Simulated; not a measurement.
A run that asked for the observables at the nuclei.

```yaml
crystal:
  lattice:
    - [0.0, 8.14068, 8.14068]
    - [8.14068, 0.0, 8.14068]
    - [8.14068, 8.14068, 0.0]
  atoms:
    - { symbol: Sc, position: [0.25, 0.25, 0.25] }
    - { symbol: Si, position: [0.2497963511, 0.2497963511, 0.5856342474] }
    - { symbol: Si, position: [0.2497963511, 0.2497963511, 0.9147730505] }
    - { symbol: Si, position: [0.2497963511, 0.5856342474, 0.2497963511] }
    - { symbol: Si, position: [0.2491454748, 0.5836181751, 0.5836181751] }
    - { symbol: Si, position: [0.2497963511, 0.5856342474, 0.9147730505] }
    - { symbol: Si, position: [0.2497963511, 0.9147730505, 0.2497963511] }
    - { symbol: Si, position: [0.2497963511, 0.9147730505, 0.5856342474] }
    - { symbol: Si, position: [0.2497077775, 0.9167640742, 0.9167640742] }
    - { symbol: Si, position: [0.5856342474, 0.2497963511, 0.2497963511] }
    - { symbol: Si, position: [0.5836181751, 0.2491454748, 0.5836181751] }
    - { symbol: Si, position: [0.5856342474, 0.2497963511, 0.9147730505] }
    - { symbol: Si, position: [0.5836181751, 0.5836181751, 0.2491454748] }
    - { symbol: Si, position: [0.5836181751, 0.5836181751, 0.5836181751] }
    - { symbol: Si, position: [0.5830803197, 0.5830803197, 0.9169196803] }
    - { symbol: Si, position: [0.5856342474, 0.9147730505, 0.2497963511] }
    - { symbol: Si, position: [0.5830803197, 0.9169196803, 0.5830803197] }
    - { symbol: Si, position: [0.5830803197, 0.9169196803, 0.9169196803] }
    - { symbol: Si, position: [0.9147730505, 0.2497963511, 0.2497963511] }
    - { symbol: Si, position: [0.9147730505, 0.2497963511, 0.5856342474] }
    - { symbol: Si, position: [0.9167640742, 0.2497077775, 0.9167640742] }
    - { symbol: Si, position: [0.9147730505, 0.5856342474, 0.2497963511] }
    - { symbol: Si, position: [0.9169196803, 0.5830803197, 0.5830803197] }
    - { symbol: Si, position: [0.9169196803, 0.5830803197, 0.9169196803] }
    - { symbol: Si, position: [0.9167640742, 0.9167640742, 0.2497077775] }
    - { symbol: Si, position: [0.9169196803, 0.9169196803, 0.5830803197] }
    - { symbol: Si, position: [0.9167640742, 0.9167640742, 0.9167640742] }
    - { symbol: Si, position: [0.1593660776, 0.1593660776, 0.1593660776] }
    - { symbol: Si, position: [0.1593660776, 0.1593660776, 0.5219017671] }
    - { symbol: Si, position: [0.1675402164, 0.1675402164, 0.8324597836] }
    - { symbol: Si, position: [0.1593660776, 0.5219017671, 0.1593660776] }
    - { symbol: Si, position: [0.1669571883, 0.4996259603, 0.4996259603] }
    - { symbol: Si, position: [0.1669571883, 0.4996259603, 0.833790891] }
    - { symbol: Si, position: [0.1675402164, 0.8324597836, 0.1675402164] }
    - { symbol: Si, position: [0.1669571883, 0.833790891, 0.4996259603] }
    - { symbol: Si, position: [0.1675402164, 0.8324597836, 0.8324597836] }
    - { symbol: Si, position: [0.5219017671, 0.1593660776, 0.1593660776] }
    - { symbol: Si, position: [0.4996259603, 0.1669571883, 0.4996259603] }
    - { symbol: Si, position: [0.4996259603, 0.1669571883, 0.833790891] }
    - { symbol: Si, position: [0.4996259603, 0.4996259603, 0.1669571883] }
    - { symbol: Si, position: [0.5, 0.5, 0.5] }
    - { symbol: Si, position: [0.4996259603, 0.4996259603, 0.833790891] }
    - { symbol: Si, position: [0.4996259603, 0.833790891, 0.1669571883] }
    - { symbol: Si, position: [0.4996259603, 0.833790891, 0.4996259603] }
    - { symbol: Si, position: [0.5000403769, 0.8333198744, 0.8333198744] }
    - { symbol: Si, position: [0.8324597836, 0.1675402164, 0.1675402164] }
    - { symbol: Si, position: [0.833790891, 0.1669571883, 0.4996259603] }
    - { symbol: Si, position: [0.8324597836, 0.1675402164, 0.8324597836] }
    - { symbol: Si, position: [0.833790891, 0.4996259603, 0.1669571883] }
    - { symbol: Si, position: [0.833790891, 0.4996259603, 0.4996259603] }
    - { symbol: Si, position: [0.8333198744, 0.5000403769, 0.8333198744] }
    - { symbol: Si, position: [0.8324597836, 0.8324597836, 0.1675402164] }
    - { symbol: Si, position: [0.8333198744, 0.8333198744, 0.5000403769] }
    - { symbol: Si, position: [0.8333198744, 0.8333198744, 0.8333198744] }
total_charge: -1
kpoints:
  mp_grid: { grid: [2, 2, 2] }
scf:
  occupations: { method: fermi_dirac, width: 0.01 }
hamiltonian:
  xc: r2scan
  pseudopotentials: { kind: paw }
output:
  forces: true
  stress: true
  populations: true
  efg: { quadrupole_moments_barn: { Sc: -0.22 }, contact_densities: true }
```

```sh
dft run input.yaml --threads 1 --pin off --max-ram 3072MiB --backend cpu --events-out ev --progress --plain --runs-dir out
```

Q: How does the run end?

A: It stops for lack of memory under the cap. The program says:

```
memory limit exceeded: the `energy derivatives` phase needs 3.09 GiB against the run's memory maximum of 3.00 GiB; largest carriers: converged xc re-evaluation 1.08 GiB, ion tables 0.92 GiB, unmodelled-tail allowance 0.28 GiB, density mixer 0.21 GiB, wavefunctions 0.20 GiB …
```

Cost: the run behind this (54 atoms in its input) lasted 3.5 s of wall time on one thread of Arm Neoverse V1. The host was shared with other jobs. The program was a development build.
